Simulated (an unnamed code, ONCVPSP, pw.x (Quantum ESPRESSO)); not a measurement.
# From atom to crystal: ONCV potential for hafnium (Hf)

* Element: hafnium
* Generator: ONCVPSP 4.0.1
* Type: optimised norm-conserving Vanderbilt (ONCV)
* Functional: LDA (Perdew-Wang 92)
* Relativity: scalar-relativistic
* Frozen core: [Kr] 4d10 4f14
* Valence charge: 12
* Reference configuration: 5s2 5p6 5d3 6s1
* Partial waves: 5s+6s: rc 1.70 bohr, ncon 5, nbas 9, qcut 6 1/bohr, 2 projectors; 5p: rc 2.05 bohr, ncon 4, nbas 7, qcut 5.4 1/bohr, 2 projectors, debl 4 Ha; 5d: rc 3.40 bohr, ncon 4, nbas 8, qcut 5.3 1/bohr, 2 projectors, debl 1.4 Ha
* Local potential: polynomial inside 1.35 bohr (lpopt 5, dvloc0 1 Ha)
* Core correction: polynomial model core, fcfact 0.2

Crystal test: bcc Hf in pw.x 7.5, no spin, 13³ k-points, Fermi–Dirac smearing 0.01 Ry, cutoffs 160/640 Ry. The reference is all-electron LAPW (unnamed code) with the same functional, mesh and smearing; V0 and B0 come from Birch–Murnaghan fits to the pressures at five volumes. Errors are pseudo minus all-electron; Δ is the rms difference of the E(V) curves that follow from these fits, minima aligned, over ±6 % about the mean V0. Mesh and smearing are coarse, so the numbers serve the comparison and aren't converged zero-temperature values; the lattice is a test structure that the element need not adopt.

```csv
V (Å³/atom),P all-electron (GPa),P pseudo (GPa)
19.524,5.88,4.21
20.038,2.65,1.25
20.552,-0.24,-1.42
21.066,-2.84,-3.83
21.580,-5.17,-6.01
```

All-electron: a0 = 3.449 Å (V0 = 20.51 Å³/atom), B0 = 110.4 GPa.

Pseudopotential: mean pressure error (GPa): -1.21; a0 (Å): 3.435; a0 error (%): -0.38; B0 error (%): -4.1; Δ (meV/atom): 5.7. The largest radius (3.40 bohr) exceeds half the bond length (2.82 bohr), so the spheres overlap, which is one possible source of error among others.

Q: At the middle volume, how do free energy and pressure move when the wave cutoff is lowered (ecutrho kept at four times it)?

A:

```tsv
cutoff (Ry)	shift of F (meV/atom)	shift of P (GPa)
72	+18.3	+0.03
96	+10.4	-0.00
128	+7.1	-0.08
```

The run at the middle volume (84 k-points, 6 iterations) took about 28 s on one core of a shared host (AMD EPYC 9R45 96-Core Processor, 96 threads, 376 GiB, load 49).
